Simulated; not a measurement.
Input deck for the program, then the block of the output on the nuclei.

The cell is a structure deposited in the COD, relaxed with PBE at fixed cell and then changed (z compressed by 2 %, ions relaxed).

```yaml
crystal:
  lattice:
    - [-2.7555, 2.7555, 3.82004]
    - [2.7555, -2.7555, 3.82004]
    - [2.7555, 2.7555, -3.82004]
  atoms:
    - { symbol: Sr, position: [0.75, 0.25, 0.5] }
    - { symbol: Sr, position: [0.25, 0.75, 0.5] }
    - { symbol: Ti, position: [0.0, 0.0, 0.0] }
    - { symbol: Ti, position: [0.5, 0.5, 0.0] }
    - { symbol: O, position: [0.25, 0.25, 0.0] }
    - { symbol: O, position: [0.75, 0.75, 0.0] }
    - { symbol: O, position: [0.7283236542, 0.2283236542, 0.9566473085] }
    - { symbol: O, position: [0.2283236542, 0.2716763458, 0.5] }
    - { symbol: O, position: [0.2716763458, 0.7716763458, 0.0433526915] }
    - { symbol: O, position: [0.7716763458, 0.7283236542, 0.5] }
kpoints:
  mp_grid: { grid: [8, 8, 8] }
scf:
  occupations: { method: fermi_dirac, width: 0.02 }
hamiltonian:
  xc: pbe
  pseudopotentials: { kind: paw }
output:
  forces: true
  stress: true
  populations: true
  efg:
    quadrupole_moments_barn: { Sr: 0.305, Ti: 0.247, O: -0.02558 }
    contact_densities: true
relax:
  f_tol: 0.02
  max_steps: 60
```

```sh
dft run input.yaml --threads 4 --pin off --max-ram 8192MiB --backend cpu --events-out ev --progress --plain --runs-dir out
```

The run relaxes the ions first, and the block belongs to the relaxed positions.

Of the output, the block on the nuclei alone is shown; the set-up, the SCF iterations, energies, forces and stress are cut.

```
--- PAW observables at the nuclei: V_zz in 10²¹ V/m², potentials from the cell's mean, atoms counted from 1 ---
  atom   1  Sr V_zz =    -1.756123   η = 0.0000   by run symmetry: allowed   C_q = -12.9512 MHz
            electrostatic potential = -5513.137729 V   contact ρ = 401062.586149 e/Å³
  atom   2  Sr V_zz =    -1.756123   η = 0.0000   by run symmetry: allowed   C_q = -12.9512 MHz
            electrostatic potential = -5513.137729 V   contact ρ = 401062.586149 e/Å³
  atom   3  Ti V_zz =    -2.472528   η = 0.0000   by run symmetry: allowed   C_q = -14.7670 MHz
            electrostatic potential = -2529.743581 V   contact ρ = 56792.835132 e/Å³
  atom   4  Ti V_zz =    -2.472528   η = 0.0000   by run symmetry: allowed   C_q = -14.7670 MHz
            electrostatic potential = -2529.743581 V   contact ρ = 56792.835132 e/Å³
  atom   5  O  V_zz =    +0.414811   η = 0.0000   by run symmetry: allowed   C_q = -0.2566 MHz
            electrostatic potential = -627.079110 V   contact ρ = 2157.131775 e/Å³
  atom   6  O  V_zz =    +0.414811   η = 0.0000   by run symmetry: allowed   C_q = -0.2566 MHz
            electrostatic potential = -627.079110 V   contact ρ = 2157.131775 e/Å³
  atom   7  O  V_zz =    +1.535164   η = 0.4617   by run symmetry: allowed   C_q = -0.9495 MHz
            electrostatic potential = -627.122211 V   contact ρ = 2156.986328 e/Å³
  atom   8  O  V_zz =    +1.535164   η = 0.4617   by run symmetry: allowed   C_q = -0.9495 MHz
            electrostatic potential = -627.122211 V   contact ρ = 2156.986328 e/Å³
  atom   9  O  V_zz =    +1.535164   η = 0.4617   by run symmetry: allowed   C_q = -0.9495 MHz
            electrostatic potential = -627.122211 V   contact ρ = 2156.986328 e/Å³
  atom  10  O  V_zz =    +1.535164   η = 0.4617   by run symmetry: allowed   C_q = -0.9495 MHz
            electrostatic potential = -627.122211 V   contact ρ = 2156.986328 e/Å³
```

The relaxation (2 steps) took 4.5 s of wall time (15 s of CPU time) and 0.73 GiB at its peak, on 4 threads of AMD EPYC 9R45 (Zen 5) (x86_64; 16 cores open to the job, memory cap 8.0 GiB, no GPU), a shared host with a load of 0.4 a core.

Without spin–orbit coupling (the program notes it for Sr) the gradients can shift by some per cent, and by up to a factor of two, as the program warns. At this changed cell the PBE pressure is 9 GPa.
